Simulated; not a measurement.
A crystal relaxed with r2SCAN in a plane-wave code has space group Pm-3m (No. 221) and a = 2.516 Å.

```tsv
atom	site	x	y	z
Xx	1a	0.0000	0.0000	0.0000
F	1b	0.5000	0.5000	0.5000
```

With r2SCAN the valence top lies at M and the conduction bottom at Γ, 8.91 eV higher; the smallest vertical gap, at Γ, is 9.64 eV. HSE06 gives an indirect gap of 10.17 eV, from M to Γ; the least direct gap is 10.93 eV at Γ. Meshes: r2SCAN 10×10×10, HSE06 8×8×8. r2SCAN's ε∞ is 2.1 in all directions.

**Question.** Which element is Xx?
A. Cu
B. Ag
C. Li
D. Na

**Answer.** C. Xx is Li: LiF in the CsCl-type structure. Li is surrounded by 8 F at 2.18 Å; F is surrounded by 8 Li at 2.18 Å.

No spin polarisation and no zero-point or thermal motion; the cell was built from a prototype and may be hypothetical.

The meshes of the hybrids are coarse, so their gaps aren't converged to the digits shown.

Time and hardware: 8 timed runs behind this (inputs of 2 atoms) took 2.1 to 66 s of wall time each (median 9.2 s), on 2 threads of Intel Xeon at 2.5 GHz (Skylake/Cascade Lake). The hosts were shared, so the times are rough. The program was a development build.
